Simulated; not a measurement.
An input:

```yaml
crystal:
  lattice:
    - [4.9035572702, 0.0, 0.0]
    - [-2.4517786351, 4.2466051649, 0.0]
    - [0.0, 0.0, 2.69901187]
  atoms:
    - { symbol: Nb, position: [1.0, 1.0, 0.0] }
    - { symbol: Nb, position: [0.3333333333, 0.6666666667, 0.5] }
    - { symbol: Nb, position: [0.6666666667, 0.3333333333, 0.5] }
hamiltonian:
  xc: revpbe
  pseudopotentials:
    kind: paw
    paw:
      Nb: "pseudopotentials/Nb.paw"
basis:
  ecutwfc: 420
  fft_grid_basis: typed
kpoints:
  mp_grid: { grid: [9, 9, 13], shift: [0, 0, 0] }
magnetization:
  spin_polarized: false
scf:
  occupations: { method: fermi_dirac, width: 0.1 }
  lower_state_search: "off"
output:
  stress: true
```

Terminal output

```
Engine: dft, aarch64-unknown-linux-gnu
Pseudopotentials: kind: paw
Pseudopotential: Nb, paw, valence charge 13, recommended cutoff 420 eV (normal) 
Functional definition: revPBE
  parameter kappa = 1.245
  parameter beta = 0.06672455060314922
  exchange = pbe_x(kappa = kappa, mu = beta*pi^2/3)
  correlation = pbe_c(beta = beta)
Crystal: 3 atoms, lattice volume = 56.203 Å³
Basis set: ecut = 420 eV, 1107 PW (Γ)
Bands: 24, of which v1, the nominal top of the filled ones, is band 20 counted from 1 (19 counted from 0)
Symmetry: 24 space group operations
Space group: P6/mmm (ITA 191), of the structure as read, at distance tolerance 3.8e-5 Å
k-points: 84 of 1053
Non-local potential: Nb, projectors of the file, l = 0: 3, l = 1: 2, l = 2: 2, l = 3: 1
PAW form: soft (Blöchl's): semilocal exchange-correlation on the pseudo side does not see the compensation charge
PAW frozen core: Nb, regenerated for the run's functional, and the local potential with it (the file was generated under x = pbe(κ = 0.804, μ = 0.2195149727645171), c = pbe(β = 0.06672455060314922))
PAW one-centre angular grid: Nb, 590 points (default); XC on 64 Gauss nodes
Initial density: superposition of atomic densities (neutral atoms: chi_scale 0, normalization atom), corrected by the library's trained network
Initial wavefunctions: pseudopotential atomic-orbital guess
Functional: x = revpbe(κ = 1.245, μ = 0.2195149727645171), c = pbe(β = 0.06672455060314922)
SCF iter   1: F=—  HF=-13671.045074 eV  |F-HF|=—  |Δ(HF+E_count)|=         —  Δρ=6.66e-3  dr2=2.40e-2  ethr=1.77e-3  ⟨swp⟩=5.0  Hψ=8018  notcnv=0
SCF iter   2: F=—  HF=-13671.043145 eV  |F-HF|=—  |Δ(HF+E_count)|=   1.93e-3  Δρ=3.66e-3  dr2=5.96e-3  ethr=6.15e-5  ⟨swp⟩=1.2  Hψ=2716  notcnv=0
SCF iter   3: F=—  HF=-13671.042865 eV  |F-HF|=—  |Δ(HF+E_count)|=   2.80e-4  Δρ=5.38e-4  dr2=1.16e-4  ethr=1.53e-5  ⟨swp⟩=2.0  Hψ=2274  notcnv=0
SCF iter   4: F=—  HF=-13671.042864 eV  |F-HF|=—  |Δ(HF+E_count)|=   5.89e-7  Δρ=8.58e-5  dr2=4.21e-6  ethr=2.99e-7  ⟨swp⟩=2.6  Hψ=3422  notcnv=0
SCF iter   5: F=—  HF=-13671.042865 eV  |F-HF|=—  |Δ(HF+E_count)|=   2.44e-8  Δρ=1.97e-5  dr2=1.34e-7  ethr=1.08e-8  ⟨swp⟩=2.2  Hψ=2547  notcnv=0
SCF iter   6: F=-13671.042865 eV  HF=-13671.042865 eV  |F-HF|=1.57e-9  |Δ(HF+E_count)|=   2.65e-8  Δρ=3.61e-6  dr2=6.32e-9  ethr=2.56e-10  ⟨swp⟩=3.9  Hψ=6124  notcnv=0
SCF 1 converged in 6 iterations: F = -13671.042865 eV  dr2 = 6.32e-9
SCF converged after 6 iterations
Free energy (F): -13671.042865 eV
Harris-Foulkes:  -13671.042865 eV  (|F-HF|=1.57e-9)
Internal energy: -13670.938909 eV  (E = F + TS)
E sigma→0 (E₀):  -13670.990887 eV
Entropy (-TS):   -0.103956 eV (-34.652 meV/atom)
Fermi energy:    17.244595 eV
--- Per-component energies (eV) ---
  E_band       = -232.736286
  E_kinetic    = 1182.584110
  E_local      = -2168.057756  (includes V_loc(G=0)·N_el)
  E_nonlocal   = 358.103148
  E_hartree    = 676.916087
  E_xc         = -526.487628
  E_vxc        = -637.940848  (∫ρ·V_xc dr)
  E_paw        = -9234.395107  (= ΣΔE_a)
  E_vpaw       = -321.257571  (= ΣTr[D̂ρ^β])
  E_aug_tail   = 0.000019  (compensation charges beyond the density's cutoff)
  E_ewald      = -3959.416105
  E_core_change = -0.185676  (= ΣΔE_core)
  E_smearing   = -0.103956  (= −TS)
  E_closure    = 0.000000  (closes the sum)
  Σ components = -13671.042865   (vs F -13671.042865, Δ=0.00e0)
--- Stress (GPa, compression-positive) ---
        0.384348       0.000000       0.000000
        0.000000       0.384348       0.000000
        0.000000       0.000000      -0.695034
  P = ⅓ Tr σ = 0.0246 GPa (0.246 kbar)
```

Launched by

```sh
dft run input.yaml --threads 2 --pin off --max-ram 5120MiB --backend cpu --events-out ev --progress --plain --runs-dir out
```

On 2 threads of Arm Neoverse V1 (shared host) this took about 2.5 s of wall time and 4.8 s of CPU time.
